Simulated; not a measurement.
Computed with an electronic-structure code, DFT PBE, scalar-relativistic, plane waves, PAW. All cells share a 420 eV cutoff and Γ-centred k meshes spaced about 0.3 Å⁻¹ or finer (0.25 for metals, 2π included). No spin polarisation.

Temperature and zero-point effects are left out.

Compare these two cells of As3Se, each relaxed at this level.

A.

```
CELL_PARAMETERS angstrom
3.79954 0.00000 0.00000
0.00000 5.54996 0.00000
0.00000 0.00000 4.15193
ATOMIC_POSITIONS crystal
As 0.50000 0.50000 0.62309
As 0.00000 0.50000 0.22144
As 0.50000 0.00000 0.66955
Se 0.00000 0.00000 0.16592
```

B.

```
CELL_PARAMETERS angstrom
6.61189 0.00000 0.00000
-3.30595 5.72606 0.00000
0.00000 0.00000 5.01320
ATOMIC_POSITIONS crystal
As 0.34214 0.00000 0.64092
As 0.00000 0.34214 0.64092
As 0.00000 0.65786 0.35908
As 0.65786 0.65786 0.64092
As 0.65786 0.00000 0.35908
As 0.34214 0.34214 0.35908
Se 0.66667 0.33333 0.00000
Se 0.33333 0.66667 0.00000
```

Question: Which is lower in energy, and by how much?

Answer: A is lower, by 7 meV/atom. A has space group Pmm2 (No. 25), 21.9 Å³/atom and no gap on its mesh; B has space group P-31m (No. 162), 23.7 Å³/atom and no gap. Counting As atoms around Se (those within 1.25 times the shortest such distance or 1.15 times the sum of covalent radii; the shortest distance is added where it is long for a bond), A has Se 6 and B has Se 6 from 2.8 Å. A holds As–As chains (shortest 2.53 Å); B holds As–As nets (shortest 2.52 Å). The denser one is the lower, and pressure would at first widen the difference. Even the lower one lies +0.09 eV/atom against the reference forms of the elements (uncorrected), so neither is stable at this level. In A, around As on its first site lie 2 As at 2.53 Å, 2 As at 2.78 Å and 2 As at 3.13 Å; As on its second site is surrounded by 2 As at 2.53 Å, 2 Se at 2.78 Å and 2 As at 3.13 Å; Se has 6 As at 2.78–2.83 Å; 1 more site not described. In B, around As lie 3 As at 2.52–2.67 Å and 2 Se at 2.82 Å; Se is surrounded by 6 As at 2.82 Å. Both come from trial cells of a structure search, whose lowest cell (P2_1/m, 23.3 Å³/atom) lies 54 meV/atom below the lower of the two.

The k mesh leaves some 4 meV/atom of noise in the energy of each metallic cell. In Pmm2 an odd number of electrons in the primitive cell allows no gap without spin; a larger cell or a magnetic state could open one. Cells relaxed within their symmetry can be saddle points. Some structure types and database cells were kept out of the candidates from the start, so a known form may be missing.

Run times: 3 of the runs behind this (PBE cell relaxation; inputs of 4 to 8 atoms) needed 4 to 8.9 min of wall time each, on 1 to 4 threads of AMD EPYC 7571. Launch command of the longest: `dft run input.yaml --threads 1 --pin off --max-ram 2560MiB --backend cpu --events-out ev --progress --plain --runs-dir out`. The hosts were shared, so the times are rough. The program was a development build.
